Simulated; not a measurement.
# Co, simple cubic: geometry optimisation

Theory: DFT, PBEsol, plane waves (420 eV) with PAW, scalar-relativistic. The PAW files were generated under PBE, with cores re-solved for the functional.

k-point mesh 14×14×14, Fermi-Dirac smearing 0.05 eV, starting moments 1.70 μB. Cell and atoms relax.

Starting structure:

```yaml
crystal:
  lattice:
    - [2.28685, 0.00000, 0.00000]
    - [0.00000, 2.28685, 0.00000]
    - [0.00000, 0.00000, 2.28685]
  atoms:
    - { symbol: Co, position: [0.00000, 0.00000, 0.00000] }
```

Task: What cell does the relaxation end in?

Result: Pm-3m (spin ignored) with a = 2.296 Å; 12.10 Å³ per atom against 11.96 at the start (1.2 %).

Task: How much energy does the relaxation gain?

Result: 0.6 meV per atom.

Path of the relaxation (the plane waves are chosen anew near the end, which can shift the energy a little):

```json
{"step": "0", "E − E(final) (meV/atom)": "0.63", "V (Å³/atom)": "11.959", "P (GPa)": "1.50", "max force (eV/Å)": "0.000"}
{"step": "1", "E − E(final) (meV/atom)": "0.29", "V (Å³/atom)": "12.010", "P (GPa)": "0.94", "max force (eV/Å)": "0.000"}
{"step": "2", "E − E(final) (meV/atom)": "0.13", "V (Å³/atom)": "12.097", "P (GPa)": "-0.01", "max force (eV/Å)": "0.000"}
{"step": "3", "E − E(final) (meV/atom)": "0.00", "V (Å³/atom)": "12.097", "P (GPa)": "0.01", "max force (eV/Å)": "0.000"}
```

Task: Which magnetic state does it end in?

Result: ferromagnetic, net 1.77 μB per atom; moments 1.77 μB.

Run time: the PBEsol relaxation behind this took 5.8 s on 2 threads of Arm Neoverse V2. The host was shared with other jobs. The program was a development build.
